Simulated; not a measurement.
Computed with an electronic-structure code, DFT PBE, scalar-relativistic, plane waves, PAW. All cells share a 420 eV cutoff and Γ-centred k meshes spaced at most about 0.3 Å⁻¹ (about 0.25 or finer for metals, 2π included). No spin polarisation.

These are static total energies at zero pressure.

Compare these two cells of BeTeS4, each relaxed at this level.

A.

```
Be Te S
1.0
     4.17040    0.00000    0.00000
     1.23974    4.79453    0.00000
     0.50041    2.25278    7.21789
Be Te S
1 1 4
Direct
  0.50000 0.00000 0.50000
  0.00000 0.50000 0.50000
  0.78711 0.05039 0.73504
  0.21289 0.94961 0.26496
  0.77797 0.27109 0.26499
  0.22203 0.72891 0.73501
```

B.

```
Be Te S
1.0
     6.86284    0.00000    0.00000
     0.00000    7.66016    0.00000
    -3.42948    0.00000    6.78762
Be Te S
2 2 8
Direct
  0.50000 0.78390 0.75000
  0.50000 0.21610 0.25000
  0.00000 0.81907 0.75000
  0.00000 0.18093 0.25000
  0.74614 0.61724 0.75872
  0.25386 0.61724 0.74128
  0.37477 0.92006 0.48241
  0.62523 0.92006 0.01759
  0.25386 0.38276 0.24128
  0.74614 0.38276 0.25872
  0.62523 0.07994 0.51759
  0.37477 0.07994 0.98241
```

Task: Which form is favoured at zero pressure, and by what margin per atom?

Result: B is lower, by 130 meV/atom. A has space group P-1 (No. 2), 24.1 Å³/atom and a gap of 0.34 eV on its mesh; B has space group P2/c (No. 13), 29.7 Å³/atom and no gap. Counting S atoms around Be and Te (those within 1.25 times the shortest such distance or 1.15 times the sum of covalent radii, 1.27 where that leaves under three), A has Be 4, Te 4 and B has Be 4, Te 2. A and B both hold S–S pairs. Both come from invented guesses.

No dispersion correction is applied, so the spacing and binding between layers, chains or molecules are poorly described (P-1, P2/c), and this can change margins and order among such cells. Spin–orbit coupling, which can matter for Te, is left out. Kohn–Sham gaps at this level usually fall short of measured ones. The missing spin–orbit coupling can work the other way here. Cells relaxed within their symmetry can be saddle points.
